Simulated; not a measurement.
Computed with DFT PBE, scalar-relativistic, plane waves, PAW. Settings: cutoff 420 eV, Γ-centred meshes spaced at most about 0.3 Å⁻¹, and about 0.25 Å⁻¹ or finer for metals (2π included), Gaussian smearing. Spin is collinear in cells that carry moments; the others ran without spin or lost their moments.

All energies are static (0 K, no zero-point motion).

Two relaxed structures of Sc₃Te:

A. (no moments)

```
CELL_PARAMETERS angstrom
6.36757 0.00000 0.00000
-3.18378 5.51448 0.00000
0.00000 0.00000 5.10651
ATOMIC_POSITIONS crystal
Sc 0.33426 0.16713 0.75000
Sc 0.83287 0.16713 0.75000
Sc 0.83287 0.66574 0.75000
Sc 0.66574 0.83287 0.25000
Sc 0.16713 0.83287 0.25000
Sc 0.16713 0.33426 0.25000
Te 0.66667 0.33333 0.25000
Te 0.33333 0.66667 0.75000
```

B. (parallel moments up to 0.3 μB)

```
CELL_PARAMETERS angstrom
0.00000 3.57164 3.57164
3.57164 0.00000 3.57164
3.57164 3.57164 0.00000
ATOMIC_POSITIONS crystal
Sc 0.25000 0.25000 0.25000
Sc 0.75000 0.75000 0.75000
Sc 0.50000 0.50000 0.50000
Te 0.00000 0.00000 0.00000
```

Question: Which is lower in energy, and by how much?

Answer: A is lower, by 240 meV/atom. A has the Ni3Sn (D0_19) type, space group P6_3/mmc (No. 194), 22.4 Å³/atom and no gap on its mesh; B has the BiF3 (D0_3) type, space group Fm-3m (No. 225), 22.8 Å³/atom and no gap. Counting Sc atoms around Te (those within 1.25 times the shortest such distance or 1.15 times the sum of covalent radii, 1.27 where that leaves under three; a plus sign parts nearer from farther groups), A has Te 12 and B has Te 8+6. Their magnetic states differ too. Origin: A, reached from a Materials Project cell; B, invented. Shaken at random and relaxed again, A came back. The lowest form computed isn't among them: it has the TiAl3 (D0_22) type, space group I4/mmm (No. 139), 23.0 Å³/atom and lies 21 meV/atom below the best shown.

Spin–orbit coupling, which can matter for Te, is left out. Another magnetic order may lie lower. Cells without such a test can be saddle points. Some types were kept out of the candidates beforehand, so the set may lack a known form.
